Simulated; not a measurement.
## BeZn$_{2}$Te$_{3}$ (P3m1) at 2 levels of theory

One geometry, relaxed with PBE; plane waves with PAW potentials, scalar-relativistic unless the row names spin-orbit coupling. No spin polarisation but for the spin–orbit row. Gaps are the least over mesh and band path; pressure is positive in compression.

```cif
data_structure
_symmetry_space_group_name_H-M 'P3m1'
_symmetry_Int_Tables_number 156
_cell_length_a 4.2508
_cell_length_b 4.2508
_cell_length_c 10.4336
_cell_angle_alpha 90.000
_cell_angle_beta 90.000
_cell_angle_gamma 120.000
_cell_volume 163.27
loop_
_atom_site_label
_atom_site_type_symbol
_atom_site_symmetry_multiplicity
_atom_site_Wyckoff_symbol
_atom_site_fract_x
_atom_site_fract_y
_atom_site_fract_z
_atom_site_occupancy
Be1 Be 1 b 0.33333 0.66667 0.66720 1
Zn1 Zn 1 a 0.00000 0.00000 0.99410 1
Zn2 Zn 1 c 0.66667 0.33333 0.34131 1
Te1 Te 1 b 0.33333 0.66667 0.90173 1
Te2 Te 1 c 0.66667 0.33333 0.59700 1
Te3 Te 1 a 0.00000 0.00000 0.24867 1
```

```tsv
level	cutoff (eV)	k mesh	gap (eV)	pressure (GPa)
PBE	420	6×6×4	1.61	0.0
```

**Question.** What comes out on the same cell with PBE with spin-orbit coupling?

**Answer.**
```
                       level  cutoff (eV)  k mesh  gap (eV)  pressure (GPa)
PBE with spin-orbit coupling          420   6×6×4      1.33             0.0
```

Spin-orbit coupling matters for the bands of heavy elements and enters only rows that name it.

The cell was found from a structure generator's guess, not taken from experiment.

Wall times with 6 atoms in the input, where recorded: PBE cell relaxation, 34 s; PBE single point, 1.7 min; PBE single point with spin-orbit coupling, 3.2 min. They ran on one thread of Intel Xeon 6975P-C (Granite Rapids). Launch command: `dft run input.yaml --threads 1 --pin off --max-ram 2560MiB --backend cpu --events-out ev --progress --plain --runs-dir out`. This isn't a like-for-like benchmark. The hosts were shared, so the times are rough. The program was a development build.
